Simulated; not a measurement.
This guess for SnTe₃ is about to be relaxed.

Space group R-3m:H (No. 166). a = 4.460 Å, b = 4.460 Å, c = 21.860 Å, α = 90.00°, β = 90.00°, γ = 120.00°
| atom | site | symmetry | x | y | z |
| --- | --- | --- | --- | --- | --- |
| Sn | 3a | -3m | 0.0000 | 0.0000 | 0.0000 |
| Te | 6c | 3m | 0.0000 | 0.0000 | 0.2530 |
| Te | 3b | -3m | 0.3333 | 0.6667 | 0.1667 |

All numbers below come from DFT PBE, scalar-relativistic, plane waves, PAW. Cutoff 420 eV, Gaussian smearing, Γ-centred meshes. Cell and atoms relax first on a coarse mesh, the cell is then made exact in the group found at 0.06 to 0.08 Å, and last on a converged mesh; the steps can't lower the symmetry of their start. No spin polarisation.

A guess keeps its type if space group and coordination stay and the shape of the cell changes little (axis ratios within about 15 %, angles within 6°); the volume may change.

Question: Does this structure survive the relaxation?

Answer: It keeps its type. The symmetry stays R-3m (No. 166). The volume per atom grows by 2.4 %, from 31.4 to 32.1 Å³. The shortest distance goes from 3.12 Å (Sn–Te) to 3.13 Å (Sn–Te). The ratio c/a of the conventional cell changes by a factor of 1.01. Counting neighbours within 15 % of an atom's shortest distance, the start has Sn 6, Te 6 and the end Sn 6, Te 6.

The last run used a 12×12×12 mesh for its 4-atom cell and Gaussian smearing of 0.10 eV. Spin–orbit coupling, which can matter for Te, is left out. A structure relaxed within its symmetry needn't be a true minimum. Another cell of the same search, in P4/mmm, lies 65 meV/atom lower, so this cell isn't the stable form at this level.

Time and hardware: 3 of the runs behind this (PBE cell relaxation; inputs of 4 atoms) needed 9.7 s to 2.7 min of wall time each, on one thread of Intel Xeon 6975P-C (Granite Rapids). Launch command: `dft run input.yaml --threads 1 --pin off --max-ram 2560MiB --backend cpu --events-out ev --progress --plain --runs-dir out`. The hosts were shared, and the program was a development build.
